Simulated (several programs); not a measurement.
**Many methods on one cell: BaO (honeycomb monolayer)**

A free-standing honeycomb monolayer of BaO, relaxed with r2SCAN in the unnamed code, was computed with several methods. The sheet's in-plane cell has a = 4.281 Å, b = 4.281 Å (γ = 120.0°), and its outermost atoms lie 0.00 Å apart along the normal. Ba is surrounded by 3 O at 2.47 Å; O is surrounded by 3 Ba at 2.47 Å. Spin-unpolarised throughout. Whether this structure exists isn't addressed.

```xyz
2
Lattice="4.2807 0.0000 0.0000 -2.1403 3.7072 0.0000 0.0000 0.0000 24.6000" Properties=species:S:1:pos:R:3 pbc="T T F"
Ba    0.0000    2.4714    8.2000
O     2.1403    1.2357    8.2000
```
Periodic in the plane only; c spans the vacuum.

Gaps and times are for a single point on this cell. Times are rough, from shared hosts (AMD EPYC 7R13 Processor; Arm Neoverse V1; NVIDIA H100 80GB HBM3), and each method has its own mesh and cell size. A dagger marks a closed or tiny gap in a crystal that DFT finds insulating: a failure of the method or a wrong SCF state. PM6 (MOPAC), PM7 (MOPAC), GFN2-xTB (tblite) treat a cluster of cells at its zone centre, which samples few k points: where these miss a band edge, the gap comes out too large for that reason alone. Gaps from k meshes are read at a limited set of points (mesh, symmetry points, PBE's band edges), so each method's own least gap may be somewhat smaller. xTB and the PM methods were fitted mostly to molecules, and can miss a solid's gap by electronvolts. Minimal bases can be far off for gaps. Times of the plane-wave ladder aren't listed, since it ran on unlike processors and cards. GLLB-SC's gap includes the derivative discontinuity. d marks a direct gap, i an indirect one (no mark: not told apart), a dash a value that wasn't computed or didn't pass its checks.

```tsv
method	kind	gap (eV)	atoms computed	processor time
PM7 (MOPAC)	semi-empirical	6.24	cluster	–
PM6 (MOPAC)	semi-empirical	4.37	cluster	–
GFN2-xTB (tblite)	tight binding	0.00†	cluster	–
light PBE (260 eV and a coarse mesh)	light plane-wave	1.15 i	2	3 s
PBE+SOC	semilocal	1.06 i	2	–
LDA	semilocal	1.26 i	2	–
PBE	semilocal	1.16 i	2	–
PBE/single zeta (GPAW)	small basis	1.23 i	2	–
LC-ωPBE	hybrid	6.43 i	2	–
HSE06	hybrid	2.23 i	2	–
r2SCAN0	hybrid	3.24 i	2	–
PBE0	hybrid	2.92 i	2	–
GLLB-SC (GPAW)	model potential	5.20	2	–
HSE06+SOC	hybrid	2.13 i	2	–
r2SCAN	semilocal	1.65 i	2	–
```

Against HSE06 (2.23 eV) and with closed or daggered gaps left aside, the nearest gap at the points sampled is that of HSE06+SOC (-0.10 eV) and the farthest that of LC-ωPBE (+4.20 eV). HSE06 is only a yardstick of convenience, and nearness to it can be luck.

Runs without a result: GFN1-xTB (tblite) (single point).

Only the rows marked +SOC include spin-orbit coupling.
